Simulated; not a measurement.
CrB:

```
Cr B
1.0
     0.00000    2.07968    2.07968
     2.07968    0.00000    2.07968
     2.07968    2.07968    0.00000
Cr B
1 1
Cartesian
  2.0797 2.0797 2.0797
  0.0000 0.0000 0.0000
```

The cell was built by a generator and needn't be a form met in nature.

```yaml
Program: an electronic-structure code
Task: relaxation of cell and atoms
Functional: r2SCAN
Dispersion: D3(BJ)
Potentials_or_basis: built-in PAW
Cutoff: "500 eV (not typed: the program's choice for these potentials)"
k_mesh: 11 × 11 × 11
Occupations: fermi-dirac, width 0.05 eV
Spin: collinear spin, ferromagnetic start
Starting_moments: "[3.0, 0.0] μB"
```

At the start: volume 8.99 Å³/atom.

Q: How do energy, volume and symmetry change on relaxing?

A: It ends after 6 steps and the volume is 8.81 Å³/atom (-2.1 %); space group Fm-3m (No. 225, to 0.05 Å); moment 0.46 μB per cell.

The path:
| step | energy change (eV) | largest force (eV/Å) | volume (Å³) |
| --- | --- | --- | --- |
| 1 | 0.0000 | 0.0000 | 17.99 |
| 2 | -0.0043 | 0.0000 | 17.81 |
| 3 | -0.0056 | 0.0000 | 17.49 |
| 4 | -0.0062 | 0.0000 | 17.60 |
| 5 | -0.0062 | 0.0000 | 17.61 |
| 6 | -0.0060 | 0.0000 | 17.61 |

Final structure:
```
Cr B
1.0
     0.00000    2.06508    2.06508
     2.06508    0.00000    2.06508
     2.06508    2.06508    0.00000
Cr B
1 1
Direct
  0.50000 0.50000 0.50000
  0.00000 0.00000 0.00000
```

Caveat: the magnetic or orbital state may not be the lowest; the plane-wave basis is chosen anew once the cell has moved, so the energies of steps on either side of that aren't comparable; a cell with one magnetic atom can't hold antiferromagnetic order, which such compounds often take; pairwise dispersion overbinds metals, which lowers pressure and volume; the PAW data sets come from PBE, with cores solved anew for the run's functional, which leaves a small shift of forces and pressure; the dispersion damping was fitted for another functional or another form of the correction.

The r2SCAN+D3(BJ) cell relaxation behind this (2 atoms in its input) took 24 s of wall time on 2 threads of Arm Neoverse V1, with a peak memory of 0.37 GiB. Command: `dft run input.yaml --threads 2 --pin off --max-ram 5632MiB --backend cpu --events-out ev --progress --plain --runs-dir out`. The host was shared, so the time is rough. The program was a development build.
